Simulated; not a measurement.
Al2Ni3: rattling a relaxed structure

It was reached by relaxing an invented guess, and it needn't be the stable form of this composition.

Method: DFT PBE, scalar-relativistic, plane waves, PAW. Cutoff 420 eV; k points 12×12×12 on the computed 5-atom cell (Γ-centred); Gaussian smearing, width 0.10 eV; no spin polarisation.

The cell below (5 atoms, space group R-3m (No. 166)) is relaxed within its symmetry.

```xyz
5
Lattice="2.4338 1.4052 3.8779 -2.4338 1.4052 3.8779 0.0000 -2.8103 3.8779" Properties=species:S:1:pos:R:3 pbc="T T T"
Al    0.0000    0.0000    0.0000
Al    0.0000    0.0000    5.8169
Ni    0.0000   -1.4052    1.9390
Ni    1.2169    0.7026    1.9390
Ni   -1.2169    0.7026    1.9390
```

For the test a repeat of it with 10 atoms (edges 4.79, 4.79, 8.39 Å) was strained at random (σ = 1.5 % a component), the atoms were moved at random (σ = 0.15 Å), and all was relaxed again on a coarse 6×6×6 mesh (in the run’s order of axes) with 0.20 eV smearing, with no symmetry imposed.

Trial moments died out on the coarse mesh, so the last step has no spin; another magnetic start might hold.

Q: Does it come back?

A: It doesn't return. The energy falls by 312 meV/atom on that mesh, the volume changes by -19.7 %, and the end has space group Imm2 (No. 44) at a loose tolerance. Relaxed again on a 12×12×12 mesh with 0.10 eV smearing, the new structure lies 309 meV/atom below the first (mesh in the axes of the run's cell; the cell below is made exact in the group named). Space group Imm2 (No. 44), orthorhombic, a = 3.860 Å, b = 4.908 Å, c = 6.750 Å. Al on its first site has 8 Ni at 2.42–2.57 Å and 1 Al at 2.60 Å; around Al on its second site lie 2 Ni at 2.38 Å, 6 Ni at 2.55–2.64 Å and 1 Al at 2.60 Å; Ni on a site of symmetry m is surrounded by 3 Ni at 2.32–2.42 Å, 6 Al at 2.38–2.64 Å, 1 Ni at 2.59 Å and 1 Ni at 2.93 Å; Ni on a site of symmetry mm2 is surrounded by 4 Al at 2.42–2.55 Å, 4 Ni at 2.42 Å and 2 Ni at 2.93 Å.

```
CELL_PARAMETERS angstrom
-1.92980 2.45390 3.37510
1.92980 -2.45390 3.37510
1.92980 2.45390 -3.37510
ATOMIC_POSITIONS crystal
Al 0.30708 0.80708 0.50000
Al 0.92134 0.42134 0.50000
Ni 0.88799 0.12451 0.76348
Ni 0.36103 0.12451 0.23652
Ni 0.52279 0.52279 0.00000
```

Wall times with 5 to 10 atoms in the input, where recorded: PBE single point (2 runs), 3.9 to 9.2 s each; PBE cell relaxation (3 runs), 28 s to 7.8 min each. They ran on 4 threads of Intel Xeon Platinum 8375C (Ice Lake). Launch command: `dft run input.yaml --threads 4 --pin off --max-ram 8192MiB --backend cpu --events-out ev --progress --plain --runs-dir out`. The times give a sense of scale, and aren't a controlled comparison. The hosts were shared, so the times are rough. The program was a development build.
